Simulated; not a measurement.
The calculation used an electronic-structure code, DFT PBE, scalar-relativistic, plane waves, PAW. Settings: cutoff 420 eV, Γ-centred meshes spaced at most about 0.3 Å⁻¹, and about 0.25 Å⁻¹ or finer for metals (2π included), Gaussian smearing. No spin polarisation.

Each guess is relaxed in cell and atoms at zero pressure, on a coarse mesh first where it starts far from rest and then on a converged one. The steps can't lower the symmetry of the start, but it can rise. Energies are static (0 K, no zero-point motion).

Two unrelaxed guesses for Sc₃NbO₂:

A.

```
Sc Nb O
1.0
     4.23802    0.00000    0.00000
    -2.11901    3.67024    0.00000
     0.00000    0.00000    6.55875
Sc Nb O
3 1 2
Direct
  0.33333 0.66667 0.50000
  0.66667 0.33333 0.50000
  0.00000 0.00000 0.50000
  0.00000 0.00000 0.00000
  0.00000 0.00000 0.75883
  0.00000 0.00000 0.24117
```

B.

```
Sc Nb O
1.0
     4.07227    0.00000    0.00000
    -2.03614    3.52669    0.00000
     0.00000    0.00000    6.92523
Sc Nb O
3 1 2
Direct
  0.33333 0.66667 0.00000
  0.66667 0.33333 0.00000
  0.00000 0.00000 0.00000
  0.00000 0.00000 0.50000
  0.00000 0.00000 0.27677
  0.00000 0.00000 0.72323
```

Question: Where do they end, and which end is lower?

Answer: Both fall into one structure. A: P6/mmm at 17.0 Å³/atom → P6/mmm at 33.5 Å³/atom; B: P6/mmm at 16.6 Å³/atom → P6/mmm at 33.5 Å³/atom. Conventional cell: a = 5.483 Å, c = 7.717 Å. Sc on a site of symmetry -6m2 has 6 Sc at 3.17 Å and 6 O at 3.73 Å; around Sc on a site of symmetry 6/mmm lie 2 O at 1.97 Å and 6 Sc at 3.17 Å; Nb is surrounded by 2 O at 1.88 Å; around O lie 1 Nb at 1.88 Å, 1 Sc at 1.97 Å and 6 Sc at 3.73 Å.

```cif
data_structure
_symmetry_space_group_name_H-M 'P 1'
_symmetry_Int_Tables_number 1
_cell_length_a 5.4833
_cell_length_b 5.4833
_cell_length_c 7.7172
_cell_angle_alpha 90.000
_cell_angle_beta 90.000
_cell_angle_gamma 120.000
_cell_volume 200.94
loop_
_atom_site_label
_atom_site_type_symbol
_atom_site_fract_x
_atom_site_fract_y
_atom_site_fract_z
_atom_site_occupancy
Sc1 Sc 0.33333 0.66667 0.00000 1
Sc2 Sc 0.66667 0.33333 0.00000 1
Sc3 Sc 0.00000 0.00000 0.00000 1
Nb1 Nb 0.00000 0.00000 0.50000 1
O1 O 0.00000 0.00000 0.25578 1
O2 O 0.00000 0.00000 0.74422 1
```

Ends held by symmetry can be saddle points. This end isn't the lowest form computed: that has space group P-3m1 (No. 164) and lies 1.84 eV/atom below it. The cell is a metal run without spin; a magnetic state may lie lower. Some types were kept out of the candidates beforehand, so the set may lack a known form.
